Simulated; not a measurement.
Cl started in the widest void in wurtzite GaN, 97 atoms, charge 0

All numbers come from an electronic-structure code (PAW, plane waves, no spin–orbit coupling) at the single k point (¼, ¼, ¼) without its symmetry partners. The atoms were relaxed with PBEsol in a fixed cell; other functionals are single points on those atoms unless said otherwise. The valence top and gap of the host come from its small cell on a dense mesh, with the band extrema sought between the mesh points, lined up by the mean potential, PBEsol gap 1.87 eV, HSE06 gap 3.19 eV.

Relaxed structure:

```
Ga N Cl
1.0
     9.54824    0.00000    0.00000
     0.00000   11.02535    0.00000
     0.00000    0.00000   10.37124
Ga N Cl
48 48 1
Direct
  0.16671 0.08122 0.25037
  0.16670 0.08009 0.74991
  0.00196 0.33057 0.25172
  0.00170 0.32999 0.74955
  0.49844 0.08443 0.25158
  0.49961 0.08316 0.74864
  0.33146 0.33058 0.25174
  0.33168 0.32995 0.74959
  0.16672 0.58249 0.25330
  0.16670 0.58162 0.74593
  0.00156 0.83291 0.25168
  0.99889 0.83155 0.74775
  0.83497 0.08441 0.25155
  0.83384 0.08324 0.74868
  0.66672 0.33006 0.25243
  0.66669 0.33318 0.74787
  0.48757 0.57536 0.22756
  0.49067 0.57908 0.76947
  0.33188 0.83289 0.25172
  0.33458 0.83150 0.74773
  0.84587 0.57535 0.22739
  0.84271 0.57910 0.76948
  0.66672 0.84488 0.23301
  0.66676 0.84267 0.76444
  0.00052 0.16483 0.50018
  0.00210 0.16495 0.00016
  0.33300 0.16483 0.50021
  0.33144 0.16492 0.00015
  0.16676 0.41496 0.50000
  0.16677 0.41601 0.99968
  0.99661 0.66400 0.49720
  0.00679 0.66743 0.00007
  0.66676 0.16651 0.50025
  0.66677 0.16423 0.99952
  0.49913 0.41931 0.49870
  0.49823 0.40669 0.00052
  0.33679 0.66397 0.49718
  0.32674 0.66739 0.00011
  0.16676 0.91476 0.50030
  0.16680 0.91483 0.99940
  0.83440 0.41930 0.49867
  0.83530 0.40674 0.00044
  0.66678 0.66617 0.40341
  0.66672 0.66586 0.99221
  0.50244 0.91421 0.49818
  0.49418 0.92021 0.00126
  0.83112 0.91424 0.49822
  0.83939 0.92021 0.00122
  0.00175 0.16528 0.18834
  0.00137 0.16382 0.68779
  0.33177 0.16530 0.18835
  0.33215 0.16377 0.68781
  0.16675 0.41669 0.18860
  0.16673 0.41452 0.68761
  0.00741 0.66945 0.18515
  0.99712 0.66423 0.68751
  0.66675 0.16389 0.18839
  0.66675 0.16591 0.68790
  0.49962 0.40662 0.18605
  0.49628 0.41560 0.69102
  0.32620 0.66942 0.18519
  0.33634 0.66420 0.68745
  0.16678 0.91570 0.18788
  0.16679 0.91386 0.68773
  0.83389 0.40658 0.18596
  0.83714 0.41562 0.69105
  0.66678 0.66608 0.19323
  0.66666 0.67402 0.79268
  0.49335 0.91961 0.18737
  0.50206 0.91531 0.68749
  0.84015 0.91960 0.18734
  0.83149 0.91541 0.68756
  0.16667 0.08103 0.43820
  0.16668 0.08030 0.93793
  0.00030 0.33114 0.43933
  0.00326 0.32963 0.93731
  0.50010 0.08245 0.43924
  0.49839 0.08449 0.93676
  0.33306 0.33114 0.43934
  0.33008 0.32960 0.93737
  0.16656 0.58237 0.44074
  0.16673 0.58116 0.93368
  0.99947 0.83196 0.43944
  0.00032 0.83239 0.93570
  0.83324 0.08245 0.43921
  0.83498 0.08453 0.93679
  0.66668 0.33373 0.44040
  0.66667 0.33020 0.93598
  0.48628 0.57711 0.41261
  0.49034 0.57551 0.95810
  0.33388 0.83193 0.43947
  0.33313 0.83235 0.93570
  0.84708 0.57708 0.41237
  0.84297 0.57565 0.95811
  0.66670 0.83905 0.42266
  0.66671 0.84394 0.95568
  0.66688 0.60739 0.60022
```

Chemical potentials μ are those of reference phases of the elements at zero temperature by the same functional (the usual solids, diamond for C, grey Sn, and the molecules H2, N2, O2, F2, Cl2, Br2 and S8).

```
functional  E(defect) − E(host) − Σ nμ + q·E_VBM (eV)  monopole (eV)  alignment (eV)  formation energy at E_F = VBM (eV)  moment (μB)             wall time, shared host
    PBEsol                                       6.49           0.00            0.00                                6.49          1.0  100 s on NVIDIA H100 (relaxation)
```

(1) Estimate the formation energy and moment that HSE06 gives on these atoms.

HSE06 one-electron levels near the gap (the ten most localised at most), from the host's valence top:

| level (eV) | spin | filling | atoms sharing it | element of the atom with most weight |
| --- | --- | --- | --- | --- |
| -0.26 | down | 1.00 | 28.6 | N |
| -0.20 | up | 1.00 | 58.7 | spread |
| -0.17 | down | 1.00 | 57.8 | spread |
| -0.15 | up | 1.00 | 20.0 | N |
| -0.08 | up | 1.00 | 53.4 | spread |
| -0.06 | down | 1.00 | 44.5 | spread |
| 0.02 | down | 1.00 | 14.1 | N |
| 0.96 | up | 1.00 | 5.8 | N |
| 3.27 | down | 0.00 | 4.7 | N |

All elements are taken at their own reference at once; growth conditions shift these energies, within the limits that competing phases set.

One k point and a cell of this size can leave errors of several tenths of an eV in such numbers.

Results:

(1) 7.24 eV at E_F = VBM, moment 1.0 μB.
